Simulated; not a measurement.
**Relaxing strontium (bcc)**

Theory: DFT, r2SCAN, plane waves (500 eV) with PAW, scalar-relativistic. (PAW data from PBE, frozen cores regenerated.)

k-point mesh 9×9×9, Fermi-Dirac smearing 0.1 eV, no spin polarisation. Cell and atoms relax.

Starting structure:

```xyz
1
Lattice="-2.4147 2.4147 2.4147 2.4147 -2.4147 2.4147 2.4147 2.4147 -2.4147" Properties=species:S:1:pos:R:3 pbc="T T T"
Sr    0.0000    0.0000    0.0000
```

Problem. The pressure at the start is 0.0 GPa. By how much does the volume change?

Solution. From 56.32 to 56.32 Å³ per atom, 0.0 %. The final cell has a = 4.829 Å.

Problem. How much energy does the relaxation gain?

Solution. 0.0 meV per atom.

Path of the relaxation (the plane waves are chosen anew near the end, which can shift the energy a little):

```tsv
step	E − E(final) (meV/atom)	V (Å³/atom)	P (GPa)	max force (eV/Å)
0	0.00	56.319	-0.03	0.000
1	0.00	56.319	-0.03	0.000
```

Cost: the r2SCAN relaxation behind this took 13 s on one thread of Intel Xeon Platinum 8259CL (Skylake/Cascade Lake). The host was shared, and the program was a development build.
